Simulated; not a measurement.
**Sb2Te3: one crystal by all-electron and frozen-core methods**

The same cell of Sb2Te3 is computed with full-potential LAPW, PAW with frozen cores and datasets made for this crystal, to set the results side by side.

Computed with an electronic-structure code (DFT r²SCAN, scalar-relativistic, unless a step's input says otherwise).

## 1. The starting structure

Symmetry: R-3m, No. 166, trigonal system. Conventional cell: a = 4.264 Å, b = 4.264 Å, c = 30.458 Å, α = 90.00°, β = 90.00°, γ = 120.00°. Sb (site symmetry 3m) is surrounded by 6 Te at 2.98 to 3.17 Å. Te (site symmetry 3m) has 3 Sb at 2.98 Å as nearest neighbours. Te (site symmetry -3m) has 6 Sb at 3.17 Å as nearest neighbours.

Structure file:

```cif
data_structure
_symmetry_space_group_name_H-M 'R-3m:H'
_symmetry_Int_Tables_number 166
_cell_length_a 4.2640
_cell_length_b 4.2640
_cell_length_c 30.4580
_cell_angle_alpha 90.000
_cell_angle_beta 90.000
_cell_angle_gamma 120.000
_cell_volume 479.59
loop_
_atom_site_label
_atom_site_type_symbol
_atom_site_symmetry_multiplicity
_atom_site_Wyckoff_symbol
_atom_site_fract_x
_atom_site_fract_y
_atom_site_fract_z
_atom_site_occupancy
Sb1 Sb 6 c 0.33333 0.66667 0.06547 1
Te1 Te 6 c 0.66667 0.33333 0.12053 1
Te2 Te 3 a 0.00000 0.00000 0.00000 1
```

The file gives the conventional cell by its symmetry; the runs use the cell typed in the input.

The structure is an experimental refinement, used without relaxation.

Atoms are numbered in the order of the input: Sb1, Sb2, Te3, Te4, Te5.

## 2. Full-potential LAPW

input.yaml reads:

```yaml
crystal:
  lattice:
    - [2.132, 1.2309107739, 10.1526666667]
    - [-2.132, 1.2309107739, 10.1526666667]
    - [0.0, -2.4618215478, 10.1526666667]
  atoms:
    - { symbol: Sb, position: [0.3988, 0.3988, 0.3988] }
    - { symbol: Sb, position: [0.6012, 0.6012, 0.6012] }
    - { symbol: Te, position: [0.7872, 0.7872, 0.7872] }
    - { symbol: Te, position: [0.2128, 0.2128, 0.2128] }
    - { symbol: Te, position: [0.0, 0.0, 0.0] }
kpoints:
  mp_grid: { grid: [8, 8, 8] }
  band_path:
    path:
      - [0.0, 0.0, 0.0]
      - [0.5, 0.5, 0.5]
      - [0.8235338849, 0.1764661151, 0.5]
      - [0.5, -0.1764661151, 0.1764661151]
      - [0.5, 0.0, 0.0]
      - [0.0, 0.0, 0.0]
      - [0.3382330575, -0.3382330575, 0.0]
      - [0.6617669425, 0.0, 0.3382330575]
      - [0.5, 0.0, 0.5]
    npoints: 14
scf:
  occupations: { method: fermi_dirac, width: 0.05 }
hamiltonian:
  xc: r2scan
  pseudopotentials: { kind: all_electron, lapw: { basis_error: 0.0005 } }
output:
  forces: true
  stress: true
  eigenvalues: true
  populations: true
  dos: { projected: true, de: 0.2, e_range: [-14, 8] }
```

Command:

```
$ dft run input.yaml --threads 2 --pin off --max-ram 6144MiB --backend cpu --events-out ev --progress --plain --runs-dir out
```

## 3. PAW with frozen cores

Edit input.yaml of step 2 so:

```diff
@@ -29,3 +29,3 @@
   xc: r2scan
-  pseudopotentials: { kind: all_electron, lapw: { basis_error: 0.0005 } }
+  pseudopotentials: { kind: paw }
 output:
@@ -34,3 +34,9 @@
   eigenvalues: true
+  efg: { contact_densities: true }
   populations: true
+  bader: true
   dos: { projected: true, de: 0.2, e_range: [-14, 8] }
+  write_density: true
+  write_potential: true
+  elf: true
+  volumetric_format: npy
```

## 4. Datasets made for this crystal

Edit input.yaml of step 3 so:

```diff
@@ -24,3 +24,3 @@
       - [0.5, 0.0, 0.5]
-    npoints: 14
+    npoints: 8
 scf:
@@ -29,3 +29,3 @@
   xc: r2scan
-  pseudopotentials: { kind: paw }
+  pseudopotentials: { kind: all_electron, datasets: crystal }
 output:
@@ -35,8 +35 @@
   efg: { contact_densities: true }
-  populations: true
-  bader: true
-  dos: { projected: true, de: 0.2, e_range: [-14, 8] }
-  write_density: true
-  write_potential: true
-  elf: true
-  volumetric_format: npy
```

(Steps that only read results are left out.)

**Question.** What will these runs give? Wanted: pressure; gap; largest force; Bader charges; highest ELF.

**Answer**, as computed:

| quantity | value |
| --- | --- |
| pressure | LAPW 1.87, PAW 1.86, crystal datasets 1.86 GPa |
| gap (LAPW) | 0.18 eV, direct at Γ |
| largest force | LAPW 0.214, PAW 0.216, crystal datasets 0.214 eV/Å |
| Bader charges (PAW) | Sb1 +0.60, Te3 -0.34, Te5 -0.50 e |
| highest ELF (PAW) | 0.71, 1.29 Å from Te |

**Reading.** At this geometry the cell is under compression of 1.9 GPa, so it would expand if let go. A gap opens: 0.18 eV, direct at Γ. Spin-orbit coupling is left out, and with elements this heavy it shifts gaps by tenths of an eV or more. Te 5p states make 76 % of the projected weight in the top eV of the valence band. The projection holds only the atomic shells that the datasets carry (Sb 5s, Sb 5p, Te 5s, Te 5p in this range). The field gradient at Te5, the largest by crystal datasets, is 13.07 by PAW and 13.23 by crystal datasets (10²¹ V/m²), within 5 %. Spin–orbit coupling is left out, which moves gradients at and beside heavy atoms by some per cent and at worst by a factor of two. In pressure, PAW differs from LAPW by -0.01 GPa and less than 0.01 eV in the gap. The forces differ by at most 1 meV/Å in a component, on a largest force of 0.214 eV/Å. The price, with the outputs that each input asks for: 2.6 min for LAPW against 78 s for PAW, about 2 to one.

Cost: 3 timed runs behind this (inputs of 5 atoms) needed 78 s to 2.6 min of wall time each, on 2 threads of Arm Neoverse V2. The hosts were shared with other jobs. The program was a development build.
